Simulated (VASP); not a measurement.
# ZnSe (Stilleite): structure and properties in VASP, part 3 of 6

Wanted: the relaxed cell of ZnSe (Stilleite) and its properties. The start is a cell from a database of measured crystal structures.

VASP 6.6.1, plane waves and PAW; the level of theory is named at each step.

So far, gap on the k-mesh (eV): step 2 (full relaxation (rev-vdW-DF2)) 1.11. The relaxed cell has a = 5.693 Å (conventional setting).

## 6. Total and projected DOS (rev-vdW-DF2)

Level of this step: rev-vdW-DF2; plane waves and PAW (Zn, Se) (VASP).

Here the states are counted by energy and projected on the atoms. The mesh is finer than in the run before.

INCAR

```
SYSTEM = ZnSe
PREC = Accurate
ENCUT = 400
EDIFF = 1E-06
NELM = 100
ISMEAR = -5
SIGMA = 0.05
LREAL = .FALSE.
ALGO = Normal
GGA = MK
AGGAC = 0
LUSE_VDW = .TRUE.
PARAM1 = 0.1234
PARAM2 = 0.711357
ZAB_VDW = -1.8867
LASPH = .TRUE.
NBANDS = 21
LORBIT = 11
LWAVE = .FALSE.
LCHARG = .FALSE.
KPAR = 2
NEDOS = 2001
```

POSCAR

```
ZnSe
1.0
    0.0000000000      2.8464735137      2.8464735137
    2.8464735137      0.0000000000      2.8464735137
    2.8464735137      2.8464735137      0.0000000000
Zn Se
1 1
Direct
    0.0000000000      0.0000000000      0.0000000000
    0.2500000000      0.2500000000      0.2500000000
```

KPOINTS

```
Automatic mesh
0
Gamma
12 12 12
0 0 0
```

PAW data sets: Zn and Se (PBE family, release 64).

Run with:

```bash
$ mpirun -np 2 vasp_std
```

What it wrote:

```text
[... set-up lines as in an earlier step ...]
 entering main loop
       N       E                     dE             d eps       ncg     rms          rms(c)
DAV:   1     0.995108311657E+02    0.99511E+02   -0.70092E+03  3042   0.813E+02
DAV:   2     0.543789490986E+01   -0.94073E+02   -0.86364E+02  3124   0.206E+02
DAV:   3    -0.209170871428E+01   -0.75296E+01   -0.74517E+01  3628   0.568E+01
DAV:   4    -0.216879686545E+01   -0.77088E-01   -0.77053E-01  3457   0.593E+00
DAV:   5    -0.216904685925E+01   -0.24999E-03   -0.24999E-03  3518   0.331E-01    0.449E+00
DAV:   6    -0.189894591582E+01    0.27010E+00   -0.36256E-01  4024   0.175E+01    0.341E+00
DAV:   7    -0.187942354965E+01    0.19522E-01   -0.10712E-01  3502   0.247E+00    0.147E+00
DAV:   8    -0.187847137673E+01    0.95217E-03   -0.34065E-03  4135   0.583E-01    0.431E-01
DAV:   9    -0.187840551217E+01    0.65865E-04   -0.92318E-04  3354   0.190E-01    0.632E-02
DAV:  10    -0.187844781165E+01   -0.42299E-04   -0.11516E-04  3510   0.603E-02    0.200E-02
DAV:  11    -0.187843862093E+01    0.91907E-05   -0.18439E-05  3610   0.313E-02    0.378E-03
DAV:  12    -0.187843895352E+01   -0.33259E-06   -0.24465E-06  3509   0.795E-03
   1 F= -.18784390E+01 E0= -.18784390E+01  d E =0.000000E+00
```

Elapsed: 52 s, on 2 MPI ranks of AMD EPYC 7R43, shared host; peak memory 0.61 GiB; 91 s of CPU time.

Parts of OUTCAR (step 6):

```text
   k-points           NKPTS =     72   k-points in BZ     NKDIM =     72   number of bands    NBANDS=     21

   NELECT =      18.0000    total number of electrons

 E-fermi :   1.4132

 k-point     1 :       0.0000    0.0000    0.0000
  band No.  band energies     occupation
    ...
      5      -4.8300      2.00000
      6      -4.8300      2.00000
      7       1.3991      2.00000
      8       1.3991      2.00000
      9       1.3991      2.00000
     10       2.5084      0.00000
     11       7.1740      0.00000
     12       7.1740      0.00000
     13       7.1740      0.00000
     14      11.1307      0.00000
    ...

Total vdW correction in eV:      3.3261568

  Total       -0.0001275     -0.0001275     -0.0001275      0.0000000     -0.0000000      0.0000000
  in kB       -0.0044274     -0.0044274     -0.0044274      0.0000000     -0.0000000      0.0000000
  external PRESSURE =      -0.0044274 kB  Pullay stress =       0.0000000 kB

  FREE ENERGIE OF THE ION-ELECTRON SYSTEM (eV)
  ---------------------------------------------------
  free  energy   TOTEN  =        -1.8784389535 eV

  energy  without entropy=       -1.8784389535  energy(sigma->0) =       -1.87843895

Total vdW correction in eV:      3.3261611

[... 7 parts as in an earlier step ...]

[... 10 further parts left out ...]
```

This step gave:

```yaml
irreducible_k_points: 72
fermi_energy: 1.413 eV
pressure: -4.43e-4 GPa
```

The density of states has structure finer than the step of the table below, so its rows give means over 0.5 eV, whole bins alone (the curve runs from -12.0 to 9.01 eV). Peaks (eV: height): total -6.49: 33.0, -6.24: 35.2; Se p -6.49: 1.13, -4.61: 1.01, -0.93: 0.867, 5.58: 0.284; Zn s -6.49: 0.118, -4.61: 0.978, 3.78: 0.409; Zn d -6.49: 29.7, -6.24: 34.0; Zn p -2.04: 0.188, 3.78: 0.144, 5.67: 0.220, 6.78: 0.419.

States under -12.0 eV and over 9.0 eV are left out. The density of states by energy, zero at the valence-band top; means over each step; values in states/eV/cell:

| energy (eV) | total | Se p | Zn s | Zn d | Zn p |
| --- | --- | --- | --- | --- | --- |
| -7.0 | 0 | 0 | 0 | 0 | 0 |
| -6.5 | 13.4 | 0.326 | 0.0485 | 12.3 | 0.0175 |
| -6.0 | 6.58 | 0.0268 | 0.0262 | 6.25 | 0.00501 |
| -5.5 | 0 | 0 | 0 | 0 | 0 |
| -5.0 | 0.472 | 0.123 | 0.0973 | 0.0250 | 0.0137 |
| -4.5 | 2.00 | 0.501 | 0.462 | 0.179 | 0.0328 |
| -4.0 | 0.628 | 0.154 | 0.116 | 0.0833 | 0.0153 |
| -3.5 | 0.358 | 0.0904 | 0.0596 | 0.0484 | 0.00957 |
| -3.0 | 0.824 | 0.272 | 0.0415 | 0.0667 | 0.0638 |
| -2.5 | 1.39 | 0.503 | 0.0459 | 0.0913 | 0.121 |
| -2.0 | 1.86 | 0.749 | 0.0357 | 0.109 | 0.172 |
| -1.5 | 1.85 | 0.803 | 0.0234 | 0.123 | 0.163 |
| -1.0 | 1.73 | 0.813 | 0.0119 | 0.132 | 0.137 |
| -0.5 | 0.779 | 0.391 | 0.00349 | 0.0706 | 0.0484 |
| 0.0 | 0.118 | 0.0627 | 1.6e-4 | 0.0122 | 0.00532 |
| 0.5 | 0 | 0 | 0 | 0 | 0 |
| 1.0 | 8.5e-5 | 1.1e-5 | 2.6e-5 | 0 | 0 |
| 1.5 | 0.00703 | 8.7e-4 | 0.00186 | 0 | 4.0e-5 |
| 2.0 | 0.0338 | 0.00578 | 0.00799 | 4.3e-4 | 7.1e-4 |
| 2.5 | 0.158 | 0.0217 | 0.0389 | 0.00155 | 0.00629 |
| 3.0 | 0.588 | 0.0717 | 0.129 | 0.00896 | 0.0339 |
| 3.5 | 1.36 | 0.157 | 0.245 | 0.0356 | 0.0922 |
| 4.0 | 1.63 | 0.216 | 0.303 | 0.0467 | 0.104 |
| 4.5 | 0.905 | 0.133 | 0.143 | 0.0288 | 0.0642 |
| 5.0 | 0.700 | 0.0974 | 0.0733 | 0.0206 | 0.0736 |
| 5.5 | 1.47 | 0.205 | 0.0991 | 0.0477 | 0.166 |
| 6.0 | 1.24 | 0.136 | 0.0423 | 0.0393 | 0.190 |
| 6.5 | 1.34 | 0.108 | 0.0147 | 0.0352 | 0.279 |
| 7.0 | 1.93 | 0.196 | 0.0299 | 0.0602 | 0.344 |
| 7.5 | 1.11 | 0.145 | 0.0192 | 0.0372 | 0.185 |
| 8.0 | 1.07 | 0.170 | 0.0172 | 0.0398 | 0.164 |
| 8.5 | 1.14 | 0.172 | 0.0149 | 0.0474 | 0.162 |

The gap on this mesh is 1.11 eV. In the top eV of the valence band the largest shares in the PAW spheres are Se p 50 %, Zn d 9 % and Zn p 7 %. The rest lies in smaller channels or between the spheres.

## 7. Independent-particle dielectric function (rev-vdW-DF2)

LOPTICS sums transitions from filled to empty bands. NBANDS is raised for it.

Changes to INCAR since step 6:

```diff
@@ -5,3 +5,3 @@
 NELM = 100
-ISMEAR = -5
+ISMEAR = 0
 SIGMA = 0.05
@@ -16,3 +16,3 @@
 LASPH = .TRUE.
-NBANDS = 21
+NBANDS = 25
 LORBIT = 11
@@ -21,2 +21,4 @@
 KPAR = 2
-NEDOS = 2001
+LOPTICS = .TRUE.
+NEDOS = 1500
+CSHIFT = 0.1
```

POSCAR is that of step 6.

KPOINTS is that of step 6.

Run with:

```bash
$ mpirun -np 2 vasp_std
```

What it wrote:

```text
[... set-up lines as in an earlier step ...]
 entering main loop
       N       E                     dE             d eps       ncg     rms          rms(c)
DAV:   1     0.103856506879E+03    0.10386E+03   -0.65298E+03  3649   0.673E+02
DAV:   2     0.643596248295E+01   -0.97421E+02   -0.87484E+02  3816   0.188E+02
DAV:   3    -0.207553126118E+01   -0.85115E+01   -0.83969E+01  4465   0.521E+01
DAV:   4    -0.216879915614E+01   -0.93268E-01   -0.93213E-01  3971   0.559E+00
DAV:   5    -0.216904716602E+01   -0.24801E-03   -0.24800E-03  4530   0.283E-01    0.449E+00
DAV:   6    -0.189987690011E+01    0.26917E+00   -0.26513E-01  4749   0.147E+01    0.340E+00
DAV:   7    -0.187952159627E+01    0.20355E-01   -0.87131E-02  4270   0.199E+00    0.147E+00
DAV:   8    -0.187847418787E+01    0.10474E-02   -0.31068E-03  4809   0.546E-01    0.422E-01
DAV:   9    -0.187840581384E+01    0.68374E-04   -0.94655E-04  3921   0.166E-01    0.610E-02
DAV:  10    -0.187844195627E+01   -0.36142E-04   -0.91549E-05  4277   0.456E-02    0.212E-02
DAV:  11    -0.187843865202E+01    0.33043E-05   -0.91711E-06  4179   0.219E-02    0.638E-03
DAV:  12    -0.187843905650E+01   -0.40448E-06   -0.15099E-06  4089   0.623E-03
   1 F= -.18784391E+01 E0= -.18784391E+01  d E =-.255089E-11
 optical routines
 imaginary and real dielectric function
 recalculating local potential from charge density
 direction            1
 direction            2
 direction            3
```

Wall time 60 s (2 MPI ranks); peak memory 0.67 GiB; 1.8 min of CPU time.

From OUTCAR (step 7):

```text
   k-points           NKPTS =     72   k-points in BZ     NKDIM =     72   number of bands    NBANDS=     25

   NELECT =      18.0000    total number of electrons

 E-fermi :   1.6037

 k-point     1 :       0.0000    0.0000    0.0000
  band No.  band energies     occupation
    ...
      5      -4.8299      2.00000
      6      -4.8299      2.00000
      7       1.3989      2.00000
      8       1.3989      2.00000
      9       1.3989      2.00000
     10       2.5084      0.00000
     11       7.1740      0.00000
     12       7.1740      0.00000
     13       7.1740      0.00000
     14      11.1308      0.00000
    ...

  Total       -0.0016796     -0.0016796     -0.0016796      0.0000000     -0.0000000     -0.0000000
  in kB       -0.0583403     -0.0583403     -0.0583403      0.0000000     -0.0000000     -0.0000000
  external PRESSURE =      -0.0583403 kB  Pullay stress =       0.0000000 kB

  FREE ENERGIE OF THE ION-ELECTRON SYSTEM (eV)
  ---------------------------------------------------
  free  energy   TOTEN  =        -1.8784390565 eV

  energy  without entropy=       -1.8784390565  energy(sigma->0) =       -1.87843906

Total vdW correction in eV:      3.3261750

Total vdW correction in eV:      3.3261750

 plasma frequency squared (from intraband transitions) (eV^2)
  --------------------------------------------------------------------------------------
       0.000       0.000      -0.000
       0.000       0.000       0.000
      -0.000       0.000       0.000

[... 9 parts as in an earlier step ...]

[... 8 further parts left out ...]
```

These are independent-particle spectra without excitons or local fields, and fine structure depends on the mesh and on CSHIFT.

Numbers from this step:

* bands: 25
* Fermi energy: 1.604 eV
* pressure: -0.005834 GPa

The imaginary dielectric function, xx has structure finer than the step of the table below, so its rows give means over 0.5 eV, whole bins alone (the curve runs from 0 to 25.0 eV). Peaks (eV: height): 3.80: 8.89, 5.23: 18.1, 5.75: 13.8, 6.92: 9.36.

The imaginary dielectric function, xx by photon energy; means over each step:

photon energy (eV), imaginary dielectric function, xx and a bar:
```
      0.5        0.1 
      1.0        0.9 ##
      1.5        0.8 ##
      2.0        1.9 ####
      2.5        2.3 #####
      3.0        4.6 ##########
      3.5        6.6 ##############
      4.0        6.9 ###############
      4.5        6.9 ###############
      5.0       10.4 ######################
      5.5       13.9 ##############################
      6.0        8.6 ###################
      6.5        5.9 ############
      7.0        8.7 ###################
      7.5        6.3 #############
      8.0        4.8 ##########
      8.5        3.4 #######
      9.0        2.8 ######
      9.5        2.1 ####
     10.0        2.2 #####
     10.5        1.7 ####
     11.0        1.5 ###
     11.5        1.3 ###
     12.0        1.1 ##
     12.5        0.9 ##
     13.0        0.9 ##
     13.5        0.8 #
     14.0        0.6 #
     14.5        0.5 #
     15.0        0.5 #
     15.5        0.5 #
     16.0        0.5 #
     16.5        0.5 #
     17.0        0.4 #
     17.5        0.3 #
     18.0        0.4 #
     18.5        0.4 #
     19.0        0.4 #
     19.5        0.4 #
     20.0        0.3 #
     20.5        0.3 #
     21.0        0.3 
     21.5        0.3 
     22.0        0.2 
     22.5        0.2 
     23.0        0.2 
     23.5        0.2 
     24.0        0.2 
     24.5        0.2
```

Table of real dielectric function, xx by photon energy:

photon energy (eV), real dielectric function, xx and a bar from the least value:
```
        0        8.0 #######################
        1        9.0 #########################
        2        8.4 ########################
        3       11.5 ##############################
        4        6.6 ####################
        5       10.7 ############################
        6       -3.5 
        7       -0.9 #####
        8       -2.2 ###
        9       -2.3 ###
       10       -1.6 ####
       11       -1.2 #####
       12       -1.0 #####
       13       -0.6 ######
       14       -0.4 ######
       15       -0.2 #######
       16        0.0 #######
       17        0.0 #######
       18        0.2 #######
       19        0.2 ########
       20        0.3 ########
       21        0.3 ########
       22        0.3 ########
       23        0.4 ########
       24        0.5 ########
```

The mean of ε2 over directions passes 5 % of its top at 1.04 eV, against a least direct gap of 1.11 eV on this mesh; what lies under the gap is the tail of the broadening by CSHIFT.

(Continued in part 4 of 6.)

[Lines on the potential files, build, host, timing and source positions are cut from VASP's logs without a mark.]

[Logs are printed without paths, hosts, clocks, repeated set-up lines and the standing remarks that a program may print on its own settings, such as how far it seeks lower states.]

[Hosts, paths, dates, database ids (printed as entryN), source tags and the programs' standing remarks are cut or masked in the printed files.]

[A measured line is paired with the nearest computed mode of its activity, which favours agreement.]

[In band tables of VASP the shares of atoms and orbitals are scaled to a sum of 1 inside the atoms' spheres.]
